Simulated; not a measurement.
The elements of this relaxed trial crystal are hidden behind letters.

```
lattice vectors (Å)
   4.0560    0.0000    0.0000
   0.0000    4.0560    0.0000
   0.0000    0.0000   11.3591
fractional positions
X 0.5000 0.5000 0.7401
X 0.0000 0.0000 0.5000
X 0.5000 0.5000 0.2599
Z 0.0000 0.0000 0.0000
Q 0.0000 0.0000 0.2512
Q 0.5000 0.5000 0.0000
Q 0.0000 0.0000 0.7488
Q 0.5000 0.5000 0.5000
```

Computed with DFT PBE, scalar-relativistic, plane waves, PAW. Plane waves to 420 eV, an 8×8×4 mesh through Γ for the 8-atom cell and 0.10 eV Gaussian smearing; no spin polarisation.

* Space group: P4/mmm (No. 123)
* Conventional cell: a = 4.056 Å, c = 11.359 Å
* Volume per atom: 23.36 Å³
* Density: 5.75 g/cm³
* Energy over the elements: −0.27 eV/atom
* Gap on the 8×8×4 mesh of the 8-atom cell: 0 eV (a metal)

Energies are uncorrected and count from the elements' standard states at the same level.

**Question.** X is a p-block element of period 4, Z is a p-block element of period 5 and Q is a p-block element of period 4. Which elements are they?

**Answer.** X = Ga, Z = Sb, Q = Se, so the formula is Ga3SbSe4. Density times volume gives a mean mass of 5.75 × 23.36/1.6605 = 80.9 u per atom, and this set has 80.9 u. Ga on a site of symmetry 4mm is surrounded by 6 Se at 2.73–2.95 Å; Sb has 6 Se at 2.85–2.87 Å; around Se on a site of symmetry 4mm lie 5 Ga at 2.83–2.87 Å and 1 Sb at 2.85 Å; 3 more sites not described. Other sets within the hints have nearly the same mass, so mass alone doesn't settle it; this one was computed.

These runs have no spin–orbit coupling, which can matter for Sb. Symmetry constrained the relaxation, so the result can be a saddle point. Another cell of the same search, in P3m1, lies 120 meV/atom lower, so this cell isn't the stable form at this level.

Cost: 3 of the runs behind this (PBE cell relaxation; inputs of 8 atoms) needed 24 s to 22 min of wall time each, on one thread of Arm Neoverse V1. Launch command: `dft run input.yaml --threads 1 --pin off --max-ram 2560MiB --backend cpu --events-out ev --progress --plain --runs-dir out`. The hosts were shared, so the times are rough. The program was a development build.
